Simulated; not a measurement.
**Ge3P2: computed properties**

All numbers below come from DFT PBE, scalar-relativistic, plane waves, PAW.

Settings: cutoff 420 eV, Γ-centred mesh 9×9×9 on the computed 5-atom cell, Gaussian smearing of 0.10 eV; no spin polarisation.

The structure is relaxed at this level of theory with its symmetry kept, and needn't be the ground state of this composition.

```
Ge P
1.0
     3.10249    1.79123    3.31888
    -3.10249    1.79123    3.31888
     0.00000   -3.58245    3.31888
Ge P
3 2
Direct
  0.23144 0.76856 0.50000
  0.50000 0.23144 0.76856
  0.76856 0.50000 0.23144
  0.25456 0.25456 0.25456
  0.74544 0.74544 0.74544
```

| Item | Value |
| --- | --- |
| Space group | R32 (No. 155) |
| Volume per atom | 22.13 Å³ |
| Formation energy from the elements' standard states (uncorrected) | +0.323 eV/atom |
| Kohn–Sham band gap | none (metal) |
| Density of states at the Fermi level | 1.8 states/eV per cell |
| Orbital (Löwdin) character within 0.5 eV of the Fermi level | Ge 4p 51 %, P 3p 29 %, Ge 4s 12 % |
| Bader charge by site (e) | Ge (3 in the cell) 0.41, P (2 in the cell) -0.61 |

The cell holds layers, chains or molecules and no dispersion correction was added, so their binding is poorly described.

The cell was found from a structure generator's guess, not taken from experiment. Löwdin shares on free-atom orbitals overweight diffuse shells.

Wall times with 5 atoms in the input, where recorded: PBE cell relaxation, 76 s; PBE single point, 1.8 min. They ran on one thread of Intel Xeon 6975P-C (Granite Rapids). The times give a sense of scale, and aren't a controlled comparison. The hosts were shared, so the times are rough. The program was a development build.
